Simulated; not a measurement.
input.yaml

```yaml
crystal:
  lattice:
    - [2.5533079737, 0.0, 0.0]
    - [0.0, 2.5533079737, 0.0]
    - [0.0, 0.0, 2.5533079737]
  atoms:
    - { symbol: Ir, position: [0.0, 0.0, 0.0] }
hamiltonian:
  xc: r2scan
  pseudopotentials:
    kind: paw_fr
    paw:
      Ir: "pseudopotentials/Ir.paw"
basis:
  ecutwfc: 500
  fft_grid_basis: typed
kpoints:
  mp_grid: { grid: [12, 12, 12], shift: [0, 0, 0] }
magnetization:
  noncollinear: true
  spin_orbit: true
scf:
  occupations: { method: fermi_dirac, width: 0.1 }
```

Terminal output

```
Engine: dft, x86_64-unknown-linux-gnu
Pseudopotentials: kind: paw_fr
Pseudopotential: Ir, paw_fr, valence charge 17, recommended cutoff 500 eV (meta_gga) 
Functional definition: r2SCAN
  parameter k0 = 0.174
  parameter k1 = 0.065
  parameter a1 = 4.9479
  exchange = r2scan_x(k0 = k0, k1 = k1, a1 = a1)
  correlation = r2scan_c
non-collinear run that drives no moment, with spin-orbit: no starting moment large enough to seed its density (crystal.atoms[].spin), no starting occupations that ask for one, no magnetisation constraint and no magnetic field, so the semilocal B_xc is pinned to zero
Crystal: 1 atoms, lattice volume = 16.646 Å³
Basis set: ecut = 500 eV, 437 PW (Γ), exchange–correlation on 80×80×80 points (64 copies of the dense FFT grid, shifted against one another)
Bands: 26, of which v1, the nominal top of the filled ones, is band 17 counted from 1 (16 counted from 0)
Symmetry: 48 space group operations + 48 with time reversal
Magnetic group: BNS 221.93 (UNI 1595), of the structure as read, at distance tolerance 2.6e-5 Å
k-points: 84 of 1728
Projection manifold: j_resolved (fully-relativistic pseudo-atomic orbitals)
Non-local potential: Ir, projectors of the file, l = 0: 3, l = 1: 4, l = 2: 4, l = 3: 2
PAW form: soft (Blöchl's): semilocal exchange-correlation on the pseudo side does not see the compensation charge
PAW frozen core: Ir, regenerated for the run's functional (the file was generated under x = pbe(κ = 0.804, μ = 0.2195149727645171), c = pbe(β = 0.06672455060314922))
PAW one-centre angular grid: Ir, 590 points (default); XC on 160 Gauss nodes
Initial density: superposition of atomic densities (chi_scale 0.1, normalization cell)
Initial wavefunctions: pseudopotential atomic-orbital guess
Functional: x = r2scan, c = r2scan; τ floored in thin density (d = 2e-4 eV/Å³)
iter 1 solved again at ethr=1.49e-4 eV; its pass at ethr=3.10e-3 eV (dr2=2.53e-2 eV) is discarded
SCF iter   1: F=—  HF=-11922.874881 eV  |F-HF|=—  |Δ(HF+E_count)|=         —  Δρ=2.12e-2  dr2=2.56e-2  dr2_τ=4.67e-3  dr2_m=0.00e0 (ungated)  ethr=1.49e-4  |M|=0.00e0 ∫|m|=0.00e0 μB  |m|>n=0.0e0 m-floor=0.0e0 τ_xc=0.0e0  β_m=0.30  ⟨swp⟩=1.6  Hψ=6727  notcnv=0
SCF iter   2: F=—  HF=-11922.915979 eV  |F-HF|=—  |Δ(HF+E_count)|=   4.11e-2  Δρ=1.63e-2  dr2=1.52e-2  dr2_τ=4.70e-4  dr2_m=0.00e0 (ungated)  ethr=1.49e-4  |M|=0.00e0 ∫|m|=0.00e0 μB  |m|>n=0.0e0 m-floor=0.0e0 τ_xc=0.0e0  β_m=0.65  ⟨swp⟩=2.0  Hψ=1276  notcnv=0
SCF iter   3: F=—  HF=-11922.930232 eV  |F-HF|=—  |Δ(HF+E_count)|=   1.43e-2  Δρ=5.97e-3  dr2=5.66e-3  dr2_τ=3.17e-4  dr2_m=0.00e0 (ungated)  ethr=8.93e-5  |M|=0.00e0 ∫|m|=0.00e0 μB  |m|>n=0.0e0 m-floor=0.0e0 τ_xc=0.0e0  β_m=0.55  ⟨swp⟩=2.0  Hψ=1829  notcnv=0
SCF iter   4: F=—  HF=-11922.928961 eV  |F-HF|=—  |Δ(HF+E_count)|=   1.27e-3  Δρ=2.07e-3  dr2=4.77e-4  dr2_τ=1.22e-5  dr2_m=0.00e0 (ungated)  ethr=3.33e-5  |M|=0.00e0 ∫|m|=0.00e0 μB  |m|>n=0.0e0 m-floor=0.0e0 τ_xc=0.0e0  β_m=0.78  ⟨swp⟩=2.7  Hψ=1621  notcnv=0
SCF iter   5: F=—  HF=-11922.928858 eV  |F-HF|=—  |Δ(HF+E_count)|=   1.03e-4  Δρ=7.41e-4  dr2=9.87e-5  dr2_τ=2.83e-6  dr2_m=0.00e0 (ungated)  ethr=2.80e-6  |M|=0.00e0 ∫|m|=0.00e0 μB  |m|>n=0.0e0 m-floor=0.0e0 τ_xc=0.0e0  β_m=0.76  ⟨swp⟩=2.0  Hψ=1470  notcnv=0
SCF iter   6: F=—  HF=-11922.928843 eV  |F-HF|=—  |Δ(HF+E_count)|=   1.48e-5  Δρ=2.94e-4  dr2=1.50e-5  dr2_τ=1.79e-7  dr2_m=0.00e0 (ungated)  ethr=5.81e-7  |M|=0.00e0 ∫|m|=0.00e0 μB  |m|>n=0.0e0 m-floor=0.0e0 τ_xc=0.0e0  β_m=0.88  ⟨swp⟩=1.8  Hψ=1381  notcnv=0
SCF iter   7: F=—  HF=-11922.928840 eV  |F-HF|=—  |Δ(HF+E_count)|=   2.99e-6  Δρ=4.77e-5  dr2=4.19e-7  dr2_τ=3.24e-9  dr2_m=0.00e0 (ungated)  ethr=8.83e-8  |M|=0.00e0 ∫|m|=0.00e0 μB  |m|>n=0.0e0 m-floor=0.0e0 τ_xc=0.0e0  β_m=0.92  ⟨swp⟩=2.1  Hψ=1379  notcnv=0
SCF iter   8: F=-11922.928840 eV  HF=-11922.928840 eV  |F-HF|=1.36e-9  |Δ(HF+E_count)|=   6.49e-8  Δρ=4.04e-6  dr2=3.22e-9  dr2_τ=3.14e-11  dr2_m=0.00e0 (ungated)  ethr=5.88e-10  |M|=0.00e0 ∫|m|=0.00e0 μB  |m|>n=0.0e0 m-floor=0.0e0 τ_xc=0.0e0  ⟨swp⟩=2.0  Hψ=2143  notcnv=0
SCF 1 converged in 8 iterations: F = -11922.928840 eV  dr2 = 3.22e-9
SCF converged after 8 iterations
Magnetization: |M| = 0.0000 μB,  M = (+0.0000, +0.0000, +0.0000) μB
Absolute magnetization: 0.0000 μB (∫|m|)
  site 0: m = (+0.0000, +0.0000, +0.0000) μB, |m| = 0.0000 μB  (R = 1.05 Å)
Free energy (F): -11922.928840 eV
Harris-Foulkes:  -11922.928840 eV  (|F-HF|=1.36e-9)
Internal energy: -11922.878816 eV  (E = F + TS)
E sigma→0 (E₀):  -11922.903828 eV
Entropy (-TS):   -0.050024 eV (-50.024 meV/atom)
Fermi energy:    20.715587 eV
--- Per-component energies (eV) ---
  E_band       = -176.175284
  E_kinetic    = 622.098096
  E_local      = -1336.825210  (includes V_loc(G=0)·N_el)
  E_nonlocal   = 67.743001
  E_hartree    = 509.699592
  E_xc         = -254.082088
  E_vxc        = -331.668165  (∫ρ·V_xc dr)
  E_paw        = -9219.000442  (= ΣΔE_a)
  E_vpaw       = -237.616454  (= ΣTr[D̂ρ^β])
  E_aug_tail   = -0.000013  (compensation charges beyond the density's cutoff)
  E_vtau       = 20.696498  (kinetic-family band-sum trace: ∫τ·v_τ [+ j·A + Jᵃ·Aᵃ] dr)
  E_ewald      = -2312.178282
  E_core_change = -0.333470  (= ΣΔE_core)
  E_smearing   = -0.050024  (= −TS)
  E_closure    = 0.000000  (closes the sum)
  Σ components = -11922.928840   (vs F -11922.928840, Δ=0.00e0)
```

Launched by

```sh
dft run input.yaml --threads 1 --pin off --max-ram 3584MiB --backend cpu --events-out ev --progress --plain --runs-dir out
```

On 1 thread of Intel(R) Xeon(R) Platinum 8259CL CPU @ 2.50GHz (Skylake/Cascade Lake) (shared host) this took about 17 s of wall time and 15 s of CPU time.
